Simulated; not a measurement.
## LaBi: the change of pressure and energy above given cell with volume ratio

Plane-wave density functional theory, PAW datasets, Gaussian smearing 0.05 eV: equation of state, the given zero-pressure cell scaled in volume with shape and atoms relaxed. The results are calculated, by an electronic-structure code.

The cell before it is scaled or strained (space group Fm-3m, No. 225):
```
cell vectors (Å)
   0.0000     3.3001     3.3001
   3.3001     0.0000     3.3001
   3.3001     3.3001     0.0000
atoms (fractions of the cell vectors)
La  0.50000  0.50000  0.50000
Bi  0.00000  0.00000  0.00000
```

Settings of every row: functional revPBE; exact exchange fraction 0; fraction rule fixed; exchange screening 0 Å⁻¹; dispersion D4; spin treatment none; moment partition spheres; spin axis none; wave cutoff 420 eV; k mesh 8x8x8.

Atom hubbard u: 0 on all atoms.

Limits: no spin-orbit coupling, which matters for these elements.

```
row  volume ratio  V (Å³/atom)  pressure (GPa)  energy above given cell (meV per atom)
  1          0.96       34.503             2.2                                    9.45
  2          0.98       35.221            1.04                                    2.27
  3             1        35.94               0                                       0
  4          1.02       36.659               ?                                       ?
  5          1.04       37.378           -1.78                                    8.17
```

Question: what pressure and energy above given cell should row 4 give?

Worked fit of pressure. Take u = (V_r/V)^(2/3) − 1 with V_r = 35.581 Å³ an atom, which is twice the finite (Eulerian) strain; such expansions in the strain, on which the Birch-Murnaghan equation of state is built, carry the rest volume and the bulk modulus. The shown rows have u = 0.02072, 0.0068, -0.00667, -0.03231. Least squares give pressure = 0.506 + 77.44 × u + 207.4 × u² GPa; a straight line predicts inner rows, each left out in turn, worse (root mean square 0.091 against 0.0039 GPa). All shown rows lie on it to the printed digit. The pressure vanishes at u = -0.0067, or V = 35.94 Å³ an atom, and there the bulk modulus with shape and atoms relaxed is B = −V dP/dV = (2/3)(1 + u) dP/du = 49.5 GPa. The withheld row has u = -0.0197, so the fit gives 0.506 + 77.44 × (-0.0197) + 207.4 × (-0.0197)² = -0.94 GPa.

The calculation gave -0.93 GPa. The fit lies 0.01 GPa (1.1 % of the value, 0.25 % of the column's range) below it, one unit of the last digit.

Worked fit of energy above given cell. Take u = (V_r/V)^(2/3) − 1 with V_r = 35.581 Å³ an atom, which is twice the finite (Eulerian) strain; such expansions in the strain, on which the Birch-Murnaghan equation of state is built, carry the rest volume and the bulk modulus. The shown rows have u = 0.02072, 0.0068, -0.00667, -0.03231. Least squares give energy above given cell = 0.557 + 169.21 × u + 12531.6 × u² meV per atom; a straight line predicts inner rows, each left out in turn, worse (root mean square 5.5 against 0.036 meV per atom). The rows lie off it by 0.01, -0.02, 0.01, 0.00. Its lowest point lies at u = -0.0068, or V = 35.94 Å³ an atom, and the curvature there gives the bulk modulus with shape and atoms relaxed, B = (4/9)(1 + u)² E″(u)/V = 49 GPa. The withheld row has u = -0.0197, so the fit gives 0.557 + 169.21 × (-0.0197) + 12531.6 × (-0.0197)² = 2.09 meV per atom.

The calculation gave 2.1 meV per atom. The fit lies 0.01 meV per atom (0.11 % of the column's range) below it, one unit of the last digit.

Timing: 5 of the runs behind this (inputs of 2 atoms) needed 0.75 to 0.82 s of wall time each (median 0.77 s), on 4 threads of Arm Neoverse V2. Launch command: `dft run input.yaml --threads 4 --pin off --max-ram 6144MiB --backend cpu --events-out ev --progress --plain --runs-dir out`. The hosts were shared, and the program was a development build.
